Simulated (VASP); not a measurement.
# HfTe2 (P-3m1) in VASP: settings compared

One crystal, HfTe2, is run at these levels: PBE+D3(BJ), r2SCAN; tasks: single point, relaxation of cell and atoms.

Program: VASP 6.6.1. These are calculated values, not measurements. Logs are shortened: lines on timing, memory, paths and dates and some standing lists are left out, and cuts for length are marked.

**1. Starting point**

The structure is trigonal, space group P-3m1 (No. 164). The conventional cell has a = 3.890 Å, b = 3.890 Å, c = 6.596 Å, α = 90.00°, β = 90.00°, γ = 120.00°. Hf (site symmetry -3m) has 6 Te at 2.87 Å as nearest neighbours. Around Te (site symmetry 3m) lie 3 Hf at 2.87 Å.

The cell was built by a generator and needn't be a form met in nature.

**2. Single point, PBE+D3(BJ)**

Contents of INCAR:

```
SYSTEM = HfTe2
PREC = Accurate
ENCUT = 520
EDIFF = 1E-6
ISMEAR = -1
SIGMA = 0.02
LREAL = .False.
LASPH = .True.
NELM = 100
ALGO = Normal
ISIF = 2
LWAVE = .False.
LCHARG = .True.
GGA = PE
IVDW = 12
LELF = .True.
LVHAR = .True.
NBANDS = 18
```

Contents of KPOINTS:

```
regular mesh
0
Gamma
  6 6 4
  0 0 0
```

Contents of POSCAR:

```
HfTe2
1.0
    3.8904372834      0.0000000000      0.0000000000
   -1.9452186417      3.3692175193      0.0000000000
    0.0000000000      0.0000000000      6.5959366849
Hf Te
1 2
Direct
    0.0000000000      0.0000000000      0.0000000000
    0.3333333333      0.6666666667      0.2715804262
    0.6666666667      0.3333333333      0.7284195738
```

Potentials or basis: VASP PAW PBE potentials, release 64 (Hf_pv, Te).

On the command line:

```
cat potpaw_PBE.64/Hf_pv/POTCAR potpaw_PBE.64/Te/POTCAR > POTCAR
mpirun -np 1 vasp_std > vasp.out
```

OUTCAR:

```text
SYSTEM = HfTe2
   PREC = Accurate
   ENCUT = 520
   EDIFF = 1E-6
   ISMEAR = -1
   LREAL = .False.
   LASPH = .True.
   NELM = 100
   ISIF = 2
   GGA = PE
   IVDW = 12
 IVDW          = 12

 ion  position               nearest neighbor table
   1  0.000  0.000  0.000-   2 2.87   3 2.87   3 2.87   2 2.87   3 2.87   2 2.87
   2  0.333  0.667  0.272-   1 2.87   1 2.87   1 2.87
   3  0.667  0.333  0.728-   1 2.87   1 2.87   1 2.87

  LATTYP: Found a hexagonal cell.
 ALAT       =     3.8904372834
 C/A-ratio  =     1.6954229575

  Lattice vectors:

 A1 = (   3.8904372834,   0.0000000000,   0.0000000000)
 A2 = (  -1.9452186417,   3.3692175193,   0.0000000000)
 A3 = (   0.0000000000,   0.0000000000,   6.5959366849)

Analysis of symmetry for initial positions (statically):
=====================================================================
 Subroutine PRICEL returns:
 Original cell was already a primitive cell.

 Routine SETGRP: Setting up the symmetry group for a
 hexagonal supercell.

 Subroutine GETGRP returns: Found 12 space group operations
 (whereof 12 operations were pure point group operations)
 out of a pool of 24 trial point group operations.

The static configuration has the point symmetry D_3d.

Analysis of symmetry for dynamics (positions and initial velocities):
=====================================================================
 Subroutine PRICEL returns:
 Original cell was already a primitive cell.

 Routine SETGRP: Setting up the symmetry group for a
 hexagonal supercell.

 Subroutine GETGRP returns: Found 12 space group operations
 (whereof 12 operations were pure point group operations)
 out of a pool of 24 trial point group operations.

The dynamic configuration has the point symmetry D_3d.

 Subroutine INISYM returns: Found 12 space group operations
 (whereof 12 operations are pure point group operations),
 and found     1 'primitive' translations

----------------------------------------------------------------------------------------

                                     Primitive cell

  volume of cell :      86.4578

  direct lattice vectors                    reciprocal lattice vectors
     3.890437283  0.000000000  0.000000000     0.257040514  0.148402410  0.000000000
    -1.945218642  3.369217519  0.000000000     0.000000000  0.296804820  0.000000000
     0.000000000  0.000000000  6.595936685     0.000000000  0.000000000  0.151608490

  length of vectors
     3.890437283  3.890437283  6.595936685     0.296804820  0.296804820  0.151608490

  position of ions in fractional coordinates (direct lattice)
     0.000000000  0.000000000  0.000000000
     0.333333333  0.666666667  0.271580426
     0.666666667  0.333333333  0.728419574

  ion indices of the primitive-cell ions
   primitive index   ion index
                 1           1
                 2           2
                 3           3

----------------------------------------------------------------------------------------

 KPOINTS: regular mesh

Automatic generation of k-mesh.
 Grid dimensions read from file:
 generate k-points for:    6    6    4

 Generating k-lattice:

  Cartesian coordinates                     Fractional coordinates (reciprocal lattice)
     0.042840086  0.024733735  0.000000000     0.166666667 -0.000000000  0.000000000
     0.000000000  0.049467470  0.000000000     0.000000000  0.166666667  0.000000000
     0.000000000  0.000000000  0.037902122     0.000000000  0.000000000  0.250000000

  Length of vectors
     0.049467470  0.049467470  0.037902122

  Shift w.r.t. Gamma in fractional coordinates (k-lattice)
     0.000000000  0.000000000  0.000000000

 Subroutine IBZKPT returns following result:
 ===========================================

 Found     24 irreducible k-points:

 Following reciprocal coordinates:
            Coordinates               Weight
  0.000000  0.000000  0.000000      1.000000
  0.166667 -0.000000  0.000000      6.000000
  0.333333  0.000000  0.000000      6.000000
  0.500000  0.000000  0.000000      3.000000
  0.166667  0.166667  0.000000      6.000000
  0.333333  0.166667  0.000000     12.000000
[... 16 lines left out ...]
  0.333333  0.166667  0.500000     12.000000
  0.333333  0.333333  0.500000      2.000000
   k-points           NKPTS =     24   k-points in BZ     NKDIM =     24   number of bands    NBANDS=     18
   number of dos      NEDOS =    301   number of ions     NIONS =      3
   total plane-waves  NPLWV =  45000
   dimension x,y,z NGX =    30 NGY =   30 NGZ =   50
   dimension x,y,z NGXF=    60 NGYF=   60 NGZF=  100
   ions per type =               1   2
   NGX,Y,Z   is equivalent  to a cutoff of  12.82, 12.82, 12.60 a.u.
   NGXF,Y,Z  is equivalent  to a cutoff of  25.64, 25.64, 25.20 a.u.
 SYSTEM =  HfTe2
   PREC   = accura    normal or accurate (medium, high low for compatibility)
   ISTART =      0    job   : 0-new  1-cont  2-samecut
   ICHARG =      2    charge: 1-file 2-atom 10-const
   ISPIN  =      1    spin polarized calculation?
   LNONCOLLINEAR =      F non collinear calculations
   LSORBIT =      F    spin-orbit coupling
   LASPH  =      T    aspherical Exc in radial PAW
   ENCUT  =  520.0 eV  38.22 Ry    6.18 a.u.   7.23  7.23 12.26*2*pi/ulx,y,z
   NELM   =    100;   NELMIN=  2; NELMDL= -5     # of ELM steps
   EDIFF  = 0.1E-05   stopping-criterion for ELM
   LREAL  =      F    real-space projection
   EDIFFG = 0.1E-04   stopping-criterion for IOM
   NSW    =      0    number of steps for IOM
   IBRION =     -1    ionic relax: 0-MD 1-quasi-New 2-CG
   NFREE  =      0    steps in history (QN), initial steepest desc. (CG)
   ISIF   =      2    stress and relaxation
   ISYM   =      2    0-nonsym 1-usesym 2-fastsym
   POTIM  = 0.5000    time-step for ionic-motion
   TEBEG  =    0.0;   TEEND  =   0.0 temperature during run
   PSTRESS=    0.0 pullay stress
   NELECT =      22.0000    total number of electrons
   NUPDOWN=      -1.0000    fix difference up-down
   EMIN   =  10.00;   EMAX   =-10.00  energy-range for DOS
   EFERMI =   0.00;   METHOD = LEGACY
   ISMEAR =    -1;   SIGMA  =   0.02  broadening in eV -4-tet -1-fermi 0-gaus
   EFERMI_NEDOS =   21; number of points for ismear=-14 and -15
   IALGO  =     38    algorithm
   IMIX   =      4    mixing-type and parameters
     AMIX     =   0.40;   BMIX     =  1.00
     AMIX_MAG =   1.60;   BMIX_MAG =  1.00
  volume/ion in A,a.u.               =      28.82       194.48
  Fermi-wavevector in a.u.,A,eV,Ry     =   1.037404  1.960409 14.642674  1.076206
  Thomas-Fermi vector in A             =   2.171840
   LORBIT       =      0    0 simple, 1 ext, 2 COOP (PROOUT), +10 PAW based schemes
   GGA     = PE    functional components
   LHFCALC =     F    Hartree Fock is set to
   AEXX    =    0.0000 exact exchange contribution
   IVDW    =    12    specifies the selected vdW correction
   LEPSILON=     F    determine dielectric tensor
   LRPA    =     F    only Hartree local field effects (RPA)
 non-spin polarized calculation
  energy-cutoff  :      520.00
  volume of cell :       86.46
 maximum number of plane-waves:      2352
 NGX is ok and might be reduce to    30
   NGX = 15   NGY = 15   NGZ = 25

 number of electron      21.9999997 magnetization

 Free energy of the ion-electron system (eV)
  ---------------------------------------------------
  ext. energy  EPLUGINS =         0.00000000
  ---------------------------------------------------
  free energy    TOTEN  =       -18.60788078 eV

  energy without entropy =      -18.60533011  energy(sigma->0) =      -18.60660545

 E-fermi :   5.9105     XC(G=0):  -9.7964

 val. band max:        5.9097628878   @ k =   0.0000   0.3333   0.2500
 cond. band min:       5.9143805949   @ k =   0.5000   0.0000   0.2500
 fundamental gap:      0.0046177070
 Fermi energy:         5.9105405106

 k-point     1 :       0.0000    0.0000    0.0000
  band No.  band energies     occupation
      1     -25.4954      2.00000
      2     -25.4868      2.00000
      3     -25.4868      2.00000
      4      -6.4934      2.00000
      5      -4.8742      2.00000
      6       0.3863      2.00000
[... 10 lines left out ...]
     17      10.3782      0.00000
     18      10.5906      0.00000

 k-point     2 :       0.1667   -0.0000    0.0000
  band No.  band energies     occupation
      1     -25.5079      2.00000
      2     -25.4917      2.00000
      3     -25.4907      2.00000
      4      -6.1932      2.00000
      5      -4.7982      2.00000
      6       0.7836      2.00000
[... 10 lines left out ...]
     17      11.7080      0.00000
     18      11.9577      0.00000

 k-point     3 :       0.3333    0.0000    0.0000
  band No.  band energies     occupation
      1     -25.5496      2.00000
      2     -25.5014      2.00000
      3     -25.4814      2.00000
      4      -5.4395      2.00000
      5      -4.6591      2.00000
      6       1.5822      2.00000
[... 10 lines left out ...]
     17      11.3149      0.00000
     18      11.6898      0.00000

 k-point     4 :       0.5000    0.0000    0.0000
  band No.  band energies     occupation
      1     -25.5703      2.00000
      2     -25.5062      2.00000
      3     -25.4767      2.00000
      4      -4.7867      2.00000
      5      -4.7480      2.00000
      6       0.7126      2.00000
[... 375 lines left out ...]
      4      -5.2264      2.00000
      5      -5.2153      2.00000
      6       1.9257      2.00000
[... 10 lines left out ...]
     17      11.8273      0.00000
     18      12.6391      0.00000

 k-point    23 :       0.3333    0.1667    0.5000
  band No.  band energies     occupation
      1     -25.5595      2.00000
      2     -25.5171      2.00000
      3     -25.4767      2.00000
      4      -4.9087      2.00000
      5      -4.6182      2.00000
      6       1.1144      2.00000
[... 10 lines left out ...]
     17      11.1928      0.00000
     18      11.5818      0.00000

 k-point    24 :       0.3333    0.3333    0.5000
  band No.  band energies     occupation
      1     -25.5447      2.00000
      2     -25.5447      2.00000
      3     -25.4745      2.00000
      4      -4.6076      2.00000
      5      -4.6076      2.00000
      6       1.8280      2.00000
[... 10 lines left out ...]
     17      12.2561      0.00000
     18      12.2564      0.00000

------------------------ aborting loop because EDIFF is reached ----------------------------------------

 Edisp (eV)   -1.36256

 E8    (eV) :    -0.6572

  FORCE on cell =-STRESS in cart. coord.  units (eV):
  Direction    XX          YY          ZZ          XY          YZ          ZX
  --------------------------------------------------------------------------------------
  -------------------------------------------------------------------------------------
  Total      -0.12127    -0.12127    -0.11191    -0.00000     0.00000     0.00000
  in kB      -2.24727    -2.24727    -2.07375    -0.00000     0.00000     0.00000
  external pressure =       -2.19 kB  Pullay stress =        0.00 kB

 VOLUME and BASIS-vectors are now :
 -----------------------------------------------------------------------------
  energy-cutoff  :      520.00
  volume of cell :       86.46
      direct lattice vectors                 reciprocal lattice vectors
     3.890437283  0.000000000  0.000000000     0.257040514  0.148402410  0.000000000
    -1.945218642  3.369217519  0.000000000     0.000000000  0.296804820  0.000000000
     0.000000000  0.000000000  6.595936685     0.000000000  0.000000000  0.151608490

 POSITION                                       TOTAL-FORCE (eV/Angst)
 -----------------------------------------------------------------------------------
      0.00000      0.00000      0.00000         0.000000      0.000000      0.000000
     -0.00000      2.24615      1.79133        -0.000000      0.000000     -0.022175
      1.94522      1.12307      4.80461         0.000000      0.000000      0.022175
 -----------------------------------------------------------------------------------
    total drift:                                0.000000      0.000000      0.000000

  FREE ENERGIE OF THE ION-ELECTRON SYSTEM (eV)
  ---------------------------------------------------
  free  energy   TOTEN  =       -19.9704403266 eV

  energy  without entropy=      -19.9678896602  energy(sigma->0) =      -19.96916499
```

It took 18 s on 1 thread of AMD EPYC 9R45 (Zen 5), shared host; peak memory 0.19 GiB.

What came out:

```
Free energy                : -19.9704 eV
Pressure                   : -0.2 GPa
Largest force              : 0.022 eV/Å
Band gap on the k mesh     : none (metal or under the smearing width)
Dispersion energy per atom : -0.454 eV
```

Forces on the atoms (eV/Å):
```
Hf   0.000  0.000  0.000
Te   0.000  0.000 -0.022
Te   0.000  0.000  0.022
```

**3. Relaxation of cell and atoms, PBE+D3(BJ)**

This run uses another cell than the first one, of 42.43 Å³/atom, 1.472 times its volume.

Contents of INCAR:

```
ALGO = Normal ; EDIFF = 1E-6
EDIFFG = -0.005 ; ENCUT = 600
GGA = PE ; IBRION = 2
ISIF = 3 ; ISMEAR = -1
IVDW = 12 ; LASPH = T
LCHARG = F ; LREAL = F
LWAVE = F ; NELM = 100
NSW = 80 ; PREC = Accurate
SIGMA = 0.02
```

Contents of KPOINTS:

```
k-points
0
Gamma
  6 6 4
```

Contents of POSCAR:

```
HfTe2
1.0
    4.6463252000      0.0000000000      0.0000000000
   -2.3231626000      4.0238356574      0.0000000000
    0.0000000000      0.0000000000      6.8089572400
Hf Te
1 2
Direct
    0.0000000000      0.0000000000      0.0000000000
    0.3333333333      0.6666666667      0.2772786718
    0.6666666667      0.3333333333      0.7227213282
```

Potentials or basis: VASP PAW PBE potentials, release 64 (Hf_pv, Te).

On the command line:

```
cat potpaw_PBE.64/Hf_pv/POTCAR potpaw_PBE.64/Te/POTCAR > POTCAR
mpirun -np 1 vasp_std > vasp.out
```

Wall time 4.2 min (1 thread of AMD EPYC 9R45 (Zen 5), shared host); peak memory 0.31 GiB.

The run converged. Its results:

```
Free energy                            : -19.9719 eV
Relaxed volume                         : 28.72 Å³/atom
Relaxed cell                           : a = 3.886 Å, b = 3.886 Å, c = 6.589 Å, α = 90.00°, β = 90.00°, γ = 120.00°
Space group after relaxing (to 0.05 Å) : P-3m1 (No. 164)
Energy gained by relaxing              : 785.0 meV/atom
Ionic steps                            : 17
Pressure after relaxing                : 0.0 GPa
Largest force after relaxing           : 0.004 eV/Å
Band gap on the k mesh                 : none (metal or under the smearing width)
Dispersion energy per atom             : -0.456 eV
```

Forces on the atoms (eV/Å):
```
Hf   0.000  0.000  0.000
Te   0.000  0.000  0.004
Te   0.000  0.000 -0.004
```

Step by step:
| step | energy change (eV) | largest force (eV/Å) | pressure (GPa) | volume (Å³) |
| --- | --- | --- | --- | --- |
| 1 | 0.0000 | 1.9601 | -12.06 | 127.30 |
| 2 | -1.7431 | 2.3121 | 13.37 | 77.01 |
| 3 | -2.2062 | 0.3257 | -0.25 | 88.79 |
| 4 | -2.2064 | 0.4143 | 0.30 | 88.11 |
| 5 | -2.3003 | 0.2833 | 0.26 | 87.05 |
| 6 | -2.3389 | 0.1585 | 0.37 | 84.67 |
| 7 | -2.3537 | 0.0329 | 0.20 | 85.67 |
| 8 | -2.3544 | 0.0009 | 0.23 | 85.50 |
| 9 | -2.3543 | 0.0120 | 0.23 | 85.44 |
| 10 | -2.3543 | 0.0771 | -0.24 | 86.04 |
| 11 | -2.3545 | 0.0444 | -0.01 | 85.74 |
| 12 | -2.3547 | 0.0259 | 0.01 | 85.84 |
| 13 | -2.3548 | 0.0059 | 0.02 | 85.95 |
| 14 | -2.3548 | 0.0072 | -0.02 | 86.07 |
| 15 | -2.3548 | 0.0088 | -0.06 | 86.19 |
| 16 | -2.3549 | 0.0127 | 0.05 | 86.12 |
| 17 | -2.3549 | 0.0039 | 0.00 | 86.15 |

Final structure:
```xyz
3
Lattice="3.8856 0.0000 0.0000 -1.9428 3.3650 0.0000 0.0000 0.0000 6.5889" Properties=species:S:1:pos:R:3 pbc="T T T"
Hf    0.0000    0.0000    0.0000
Te    0.0000    2.2433    1.7902
Te    1.9428    1.1217    4.7987
```

Levels at points of the mesh, in eV from the Fermi level:
| k point | band 9 | band 10 | band 11 | band 12 | band 13 | band 14 |
| --- | --- | --- | --- | --- | --- | --- |
| (0.00, 0.00, 0.00) | 0.33 | 0.62 | 0.62 | 0.73 | 1.05 | 1.05 |
| (0.50, 0.00, 0.00) | -2.72 | -2.02 | -1.32 | 0.05 | 2.70 | 2.82 |
| (0.00, 0.00, 0.50) | -1.89 | 0.26 | 0.26 | 1.02 | 1.02 | 1.50 |
| (0.50, 0.00, 0.50) | -2.36 | -1.03 | -0.71 | -0.24 | 2.70 | 2.84 |

Caveat: the volume moved by over 15 % at a fixed basis, so the end points are rough. The run has no spin-orbit coupling, so splittings on Hf, Te are missing.

**4. Single point, r2SCAN**

This run uses another cell than the first one, of 30.82 Å³/atom, 1.070 times its volume.

Contents of POSCAR:

```
HfTe2
1.0
    3.9743065440      0.0000000000      0.0000000000
   -1.9871532720      3.4418504295      0.0000000000
    0.0000000000      0.0000000000      6.7600781305
Hf Te
1 2
Direct
    0.0000000000      0.0000000000      0.0000000000
    0.3333333333      0.6666666667      0.2580955091
    0.6666666667      0.3333333333      0.7419044909
```

Contents of INCAR.step1:

```
SYSTEM = HfTe2
PREC = Accurate
ENCUT = 520
ISMEAR = -1
SIGMA = 0.02
LREAL = .FALSE.
LASPH = .TRUE.
NELM = 100
NBANDS = 18
GGA = PE
ALGO = Normal
EDIFF = 1E-4
LWAVE = .TRUE.
LCHARG = .FALSE.
```

Contents of INCAR.step2:

```
SYSTEM = HfTe2
PREC = Accurate
ENCUT = 520
EDIFF = 1E-6
ISMEAR = -1
SIGMA = 0.02
LREAL = .FALSE.
LASPH = .TRUE.
NELM = 100
ALGO = Normal
ISIF = 2
LWAVE = .FALSE.
LCHARG = .FALSE.
METAGGA = R2SCAN
LMIXTAU = .TRUE.
NBANDS = 18
ISTART = 1
```

Contents of KPOINTS:

```
regular mesh
0
G
  12 12 4
  0 0 0
```

On the command line:

```
cat potpaw_PBE.64/Hf_pv/POTCAR potpaw_PBE.64/Te/POTCAR > POTCAR
cp INCAR.step1 INCAR
mpirun -np 1 vasp_std > vasp.out
cp INCAR.step2 INCAR
mpirun -np 1 vasp_std > vasp.out
```

Run time: 2.8 min. Hardware: 1 thread of AMD EPYC 9R45 (Zen 5), shared host; peak memory 0.26 GiB.

Results (log left out):

```
Free energy            : -98.9518 eV
Pressure               : 0.7 GPa
Largest force          : 0.066 eV/Å
Band gap on the k mesh : none (metal or under the smearing width)
```

Forces in eV/Å, atoms in the order of the input:
```
Hf   0.000  0.000  0.000
Te   0.000  0.000 -0.066
Te   0.000  0.000  0.066
```

Levels at points of the mesh, in eV from the Fermi level:
| k point | band 9 | band 10 | band 11 | band 12 | band 13 | band 14 |
| --- | --- | --- | --- | --- | --- | --- |
| (0.00, 0.00, 0.00) | -0.14 | 0.15 | 0.15 | 0.92 | 0.92 | 0.93 |
| (0.50, 0.00, 0.00) | -2.82 | -2.49 | -1.63 | 0.15 | 2.47 | 2.55 |
| (0.00, 0.00, 0.50) | -2.45 | -0.07 | -0.07 | 0.90 | 0.90 | 1.53 |
| (0.50, 0.00, 0.50) | -2.71 | -1.45 | -1.25 | -0.07 | 2.46 | 2.58 |

Caveat: the PAW data sets were made with another functional, which shifts forces and pressure a little.

**5. Overview**

```csv
task,level,cell,k mesh,cutoff (eV),gap on the mesh (eV),pressure (GPa),largest force (eV/Å)
single point,PBE+D3(BJ),"P-3m1, 28.82 Å³/atom",6 × 6 × 4,520,none,-0.2,0.02
relaxation of cell and atoms,PBE+D3(BJ),relaxed,6 × 6 × 4,600,none,0.0,-
single point,r2SCAN,"P-3m1, 30.82 Å³/atom",12 × 12 × 4,520,none,0.7,0.07
```

Alike in all rows: potentials or basis VASP PAW PBE potentials, release 64 (Hf_pv, Te); no spin polarisation; smearing fermi-dirac 0.02 eV.

Caveats: the volume moved by over 15 % at a fixed basis, so the end points are rough (some runs); the PAW data sets were made with another functional, which shifts forces and pressure a little (some runs).

Total energies depend on the potentials used, so only differences within one code and one set of settings carry meaning.
